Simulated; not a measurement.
Theory: DFT PBE, scalar-relativistic, plane waves, PAW. Settings: cutoff 420 eV, Γ-centred meshes spaced at most about 0.3 Å⁻¹, and about 0.25 Å⁻¹ or finer for metals (2π included), Gaussian smearing. No spin polarisation.

Each guess is relaxed in cell and atoms at zero pressure, on a coarse mesh first where it starts far from rest and then on a converged one. The steps can't lower the symmetry of the start, but it can rise. Energies are static (0 K, no zero-point motion).

Two unrelaxed guesses for Sn2TeO3:

A.

```xyz
6
Lattice="3.6214 0.0000 0.0000 0.0000 3.6214 0.0000 0.0000 0.0000 8.0447" Properties=species:S:1:pos:R:3 pbc="T T T"
Sn    1.8107    0.0000    5.9520
Sn    0.0000    1.8107    2.0927
Te    1.8107    1.8107    0.0000
O     1.8107    0.0000    3.0854
O     0.0000    1.8107    4.9592
O     0.0000    0.0000    0.0000
```

B.

```xyz
6
Lattice="4.9985 0.0000 0.0000 0.0000 4.9985 0.0000 0.0000 0.0000 4.4943" Properties=species:S:1:pos:R:3 pbc="T T T"
Sn    2.4992    0.0000    2.6018
Sn    0.0000    2.4992    2.6018
Te    2.4992    2.4992    1.6512
O     2.4992    0.0000    4.3390
O     0.0000    2.4992    4.3390
O     2.4992    2.4992    0.2230
```

Question: Which guess leads to the lower structure, and by how much?

Answer: A ends lower, by 0.33 eV/atom. A: P-4m2 at 17.6 Å³/atom → P-4m2 at 18.2 Å³/atom; B: P4mm at 18.7 Å³/atom → P4/mmm at 27.8 Å³/atom. Counting O or Te atoms around Sn (for each partner element, those within 1.25 times its shortest distance or 1.15 times the sum of covalent radii, where it is the nearest in units of that sum or under 1.3; a plus sign parts groups by distance over the sum of covalent radii), the end of A has Sn 1+4 and the end of B has Sn 2+2. End of A. Conventional cell: a = 3.371 Å, c = 9.631 Å. Sn has 1 O at 2.16 Å and 4 O at 2.46 Å; around Te lie 4 O at 2.38 Å; O on a site of symmetry 2mm has 1 Sn at 2.16 Å, 4 Sn at 2.46 Å and 4 O at 2.84 Å; 1 more site not described. End of B. Conventional cell: a = 6.398 Å, c = 4.067 Å. Sn has 2 O at 2.03 Å and 2 Te at 3.20 Å; Te is surrounded by 2 O at 2.03 Å; around O on a site of symmetry mmm lie 2 Sn at 2.03 Å; 1 more site not described.

Ends held by symmetry can be saddle points. Neither end is the lowest form computed: that has space group P3m1 (No. 156) and lies 216 meV/atom below the better end. No dispersion correction is applied, so the spacing and binding between layers, chains or molecules are poorly described (P-4m2), and this can change margins and order among such cells. Spin–orbit coupling, which can matter for Te, is left out. Some types were kept out of the candidates beforehand, so the set may lack a known form.
